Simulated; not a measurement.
All numbers below come from an electronic-structure code, DFT PBE, scalar-relativistic, plane waves, PAW. All cells share a 420 eV cutoff and Γ-centred k meshes spaced about 0.3 Å⁻¹ or finer (0.25 for metals, 2π included). No spin polarisation.

Relaxed structures of Sn3C2, with energies over the first row. Coordination counts C atoms around Sn (those within 1.25 times the shortest such distance or 1.15 times the sum of covalent radii, 1.27 where that leaves under three; a plus sign parts nearer from farther groups; the shortest distance is added where it exceeds 1.18 times the sum of covalent radii; a slash parts the counts of unlike sites).

```tsv
#	form	sites	V (Å³/atom)	coordination	ΔE (meV/atom)
1	P-3m1	Sn 2c, 2d, 2d, 1b, 2d; C 6g	24.7	Sn 0/6+6 from 4.6 Å/24 from 6.3 Å	0
2	P-3m1	Sn 2d, 1b; C 2c	19.8	Sn 2 from 4.0 Å/3	607
```

A further structure, relaxed alike:

```xyz
10
Lattice="8.0776 0.0000 0.0000 0.0000 8.0776 0.0000 0.0000 0.0000 3.3792" Properties=species:S:1:pos:R:3 pbc="T T T"
Sn    2.4900    6.5288    1.6896
Sn    5.5875    1.5488    1.6896
Sn    1.5488    2.4900    1.6896
Sn    6.5288    5.5875    1.6896
Sn    0.0000    0.0000    0.0000
Sn    4.0388    4.0388    0.0000
C     0.4556    3.5832    0.0000
C     7.6220    4.4944    0.0000
C     3.5832    7.6220    0.0000
C     4.4944    0.4556    0.0000
```

Q: Place it among the others.

A: It is the highest, 648 meV/atom above row 1, with space group P4/mbm (No. 127) and 22.0 Å³/atom. Counting C atoms around Sn, this cell has Sn 2/4 from 3.6 Å and row 1 has Sn 0/6+6 from 4.6 Å/24 from 6.3 Å. This cell holds C–C pairs (shortest 1.29 Å); row 1 holds C–C nets (shortest 1.42 Å). Around Sn on a site of symmetry m2m lie 2 C at 2.29 Å, 2 C at 3.30 Å and 6 Sn at 3.38 Å; around Sn on a site of symmetry 4/m lie 10 Sn at 3.38 Å and 4 C at 3.61 Å; C has 1 C at 1.29 Å, 2 Sn at 2.29 Å, 2 Sn at 3.30 Å, 2 C at 3.38 Å, 2 Sn at 3.61 Å and 2 C at 3.62 Å.

Even the lowest cell shown lies +0.12 eV/atom against the elements' standard structures at this level. Weakly bound directions are ill-defined at this level, which has no dispersion term (P-3m1 at 24.7 Å³/atom), and this can change margins and order among such cells. With atoms moved at random, row 1 came back. Row 2 and the further cell had no clear such test and can be saddle points. Some types were kept out of the candidates beforehand, so the set may lack a known form.

Timing: 3 of the runs behind this (PBE cell relaxation; inputs of 5 to 15 atoms) took 75 s to 11 min of wall time each, on one thread of Arm Neoverse V2. Launch command: `dft run input.yaml --threads 1 --pin off --max-ram 2560MiB --backend cpu --events-out ev --progress --plain --runs-dir out`. The hosts were shared, and the program was a development build.
